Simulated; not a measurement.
These are results of an electronic-structure code, DFT PBE, scalar-relativistic, plane waves, PAW, not measurements. Settings: cutoff 420 eV, Γ-centred meshes spaced at most about 0.3 Å⁻¹, and about 0.25 Å⁻¹ or finer for metals (2π included), Gaussian smearing. Spin is collinear in cells that carry moments; the others ran without spin or lost their moments.

Temperature and zero-point effects are left out.

Problem. Order these relaxed structures of Zr2TiS4 by energy, lowest first, with the energy over the lowest of them.
A. (parallel moments up to 0.7 μB) Space group Fd-3m (No. 227), cubic, a = 10.591 Å. Zr has 6 S at 2.62 Å; Ti is surrounded by 4 S at 2.35 Å; S is surrounded by 1 Ti at 2.35 Å and 3 Zr at 2.62 Å.
B. (no moments) Space group P4/mmm (No. 123), tetragonal, a = 5.116 Å, c = 5.089 Å. Zr is surrounded by 6 S at 2.54–2.56 Å, 4 Ti at 3.61 Å and 4 Zr at 3.62 Å; Ti has 6 S at 2.54–2.56 Å and 8 Zr at 3.61 Å; S on a site of symmetry 4/mmm has 2 Ti at 2.54 Å and 4 Zr at 2.56 Å; S on a second site of symmetry 4/mmm is surrounded by 4 Zr at 2.56 Å; 1 more site not described.
C. (no moments) Space group Pbam (No. 55), orthorhombic, a = 6.426 Å, b = 11.942 Å, c = 3.489 Å. Around Zr lie 6 S at 2.51–2.67 Å, 2 Zr at 3.22 Å and 2 Ti at 3.37 Å; Ti has 6 S at 2.49–2.55 Å and 4 Zr at 3.37 Å; around S on its first site lie 1 Ti at 2.55 Å and 4 Zr at 2.59–2.66 Å; S on its second site has 2 Ti at 2.49 Å, 1 Zr at 2.51 Å and 1 Zr at 2.67 Å.

Solution. C (0 meV/atom), B (98 meV/atom), A (171 meV/atom). Forms: C Pbam; B P4/mmm; A spinel type, Fd-3m. Counting S atoms around Ti and Zr (those within 1.25 times the shortest such distance or 1.15 times the sum of covalent radii): C has Zr 6, Ti 6; B has Zr 6, Ti 6; A has Zr 6, Ti 4. All come from invented guesses.

Another magnetic order may lie lower. Cells relaxed within their symmetry can be saddle points. Some structure types and database cells were kept out of the candidates from the start, so a known form may be missing.
